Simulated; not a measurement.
## Stability checks on a candidate for HfSnO4

The structure comes from a generated guess, relaxed at this level; another structure or a mixture of phases may lie lower.

Level of theory: DFT PBE, scalar-relativistic, plane waves, PAW. Settings of the last relaxation (6-atom cell): 420 eV, 8×8×6 k points, Gaussian smearing of 0.02 eV, no spin polarisation.

```
Hf Sn O
1.0
     3.55631    0.00000    0.00000
     0.02189    3.74599    0.00000
     0.26993    1.00157    5.46904
Hf Sn O
1 1 4
Direct
  0.51065 0.43493 0.48712
  0.97123 0.06618 0.01137
  0.52898 0.98509 0.32742
  0.00753 0.51683 0.17861
  0.99562 0.47300 0.66173
  0.48599 0.02396 0.83374
```

Formation energies are uncorrected and refer to the elements' standard structures at the same level (O₂ as a molecule). The references include grey tin.

Q: These tests were run: energy against the elements; random kick, then relaxation without symmetry; phonons on a 2×2×1 q mesh; elastic tensor. What do they show?

A:

```
                                         test                            result
                  energy against the elements                    −2.443 eV/atom
random kick, then relaxation without symmetry                           returns
                    phonons on a 2×2×1 q mesh  imaginary modes down to 65i cm⁻¹
                               elastic tensor           least eigenvalue 12 GPa
```

It fails one test: phonons on a 2×2×1 q mesh. So it isn't even a local minimum.

These runs have no spin–orbit coupling, which can matter for Hf. The kick test ran on a coarse mesh. The run for the phonons used an 8×8×6 k mesh. The run for the elastic tensor used an 8×8×6 k mesh.

Wall times, where recorded: PBE single point (6 atoms), 2.4 s; PBE cell relaxation (6 atoms), 14 s; PBE phonon run, 10 min; PBE elastic-constant run (6 atoms), 11 min. They ran on 4 threads of AMD EPYC 9R45 (Zen 5). Launch command: `dft run input.yaml --threads 4 --pin off --max-ram 8192MiB --backend cpu --events-out ev --progress --plain --runs-dir out`. This isn't a like-for-like benchmark. The hosts were shared, and the program was a development build.
